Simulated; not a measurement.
Theory: DFT PBE, scalar-relativistic, plane waves, PAW. All cells share a 420 eV cutoff and Γ-centred k meshes spaced at most about 0.3 Å⁻¹ (about 0.25 or finer for metals, 2π included). Spin is collinear.

Temperature and zero-point effects are left out.

Question: Order these relaxed structures of VMoS3 by energy, lowest first, with the energy over the lowest of them.
A. (opposed moments near 1.1 μB) Space group R-3 (No. 148), trigonal, a = 5.728 Å, c = 17.439 Å. Around V lie 6 S at 2.35–2.41 Å and 1 Mo at 2.91 Å; Mo has 6 S at 2.42–2.44 Å and 1 V at 2.91 Å; S is surrounded by 2 V at 2.35–2.41 Å and 2 Mo at 2.42–2.44 Å.
B. (opposed, unequal moments (V +1.5, V -0.5 μB)) Space group R-3 (No. 148), trigonal, a = 5.687 Å, c = 17.686 Å. Around V on its first site lie 6 S at 2.40 Å and 2 Mo at 2.97 Å; V on its second site is surrounded by 6 S at 2.38 Å and 6 Mo at 3.28 Å; Mo has 6 S at 2.44–2.47 Å, 1 V at 2.97 Å, 3 V at 3.28 Å and 3 Mo at 3.28 Å; S is surrounded by 2 V at 2.38–2.40 Å and 2 Mo at 2.44–2.47 Å.

Answer: A (0 meV/atom), B (14 meV/atom). Forms: A ilmenite type, R-3; B R-3. Counting S atoms around Mo and V (those within 1.25 times the shortest such distance or 1.15 times the sum of covalent radii): A has V 6, Mo 6; B has V 6, Mo 6. Both come from invented guesses.

The k mesh leaves some 4 meV/atom of noise in the energy of each metallic cell. No Hubbard U is applied to the 3d shell of V. The magnetic state reached may not be the lowest. Cells relaxed within their symmetry can be saddle points. Some types were kept out of the candidates beforehand, so the set may lack a known form.
